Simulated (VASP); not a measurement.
Runs of VASP 6.6.1 on CsSnF3. It takes space group Pm-3m (No. 221, cubic). Conventional cell: a = 4.660 Å, b = 4.660 Å, c = 4.660 Å, α = 90.00°, β = 90.00°, γ = 90.00°. Around Cs (site symmetry m-3m) lie 12 F at 3.30 Å. Sn (site symmetry m-3m) is surrounded by 6 F at 2.33 Å. F (site symmetry 4/mmm) is surrounded by 2 Sn at 2.33 Å. The cell comes from a database or a generator and needn't be the stable form of this composition.

```csv
cell,k mesh,smearing,gap on the mesh (eV),pressure (GPa)
"Pm-3m, 20.24 Å³/atom",4 × 4 × 4,gaussian 0.05 eV,1.15,1.8
"Pm-3m, 20.56 Å³/atom",4 × 4 × 4,gaussian 0.05 eV,(c),(a)
"Pm-3m, 19.74 Å³/atom",6 × 6 × 6,gaussian 0.02 eV,(b),3.2
"Pm-3m, 21.0 Å³/atom",4 × 4 × 4,gaussian 0.05 eV,1.36,-0.1
```

Alike in all rows: task single point; level PBEsol; potentials or basis VASP PAW PBE potentials, release 64 (Cs_sv, Sn_d, F); no spin polarisation; cutoff (eV) 520.

Task: Fill in the values left out.

Result: (a) 1.0; (b) 1.01; (c) 1.24.

Caveats: the PAW data sets were made with another functional, which shifts forces and pressure a little; spin-orbit coupling is left out, which moves the levels of the heavy elements.

A k mesh can miss the band edges, and the runs leave out spin-orbit coupling on Cs, Sn.

Cost: 4 timed runs behind this (PBEsol single point; inputs of 5 atoms) needed 32 to 55 s of wall time each, on one MPI rank of Intel Xeon Platinum 8559C (Emerald Rapids). Launch command: `mpirun -np 1 vasp_std > vasp.out`. The hosts were shared with other jobs.
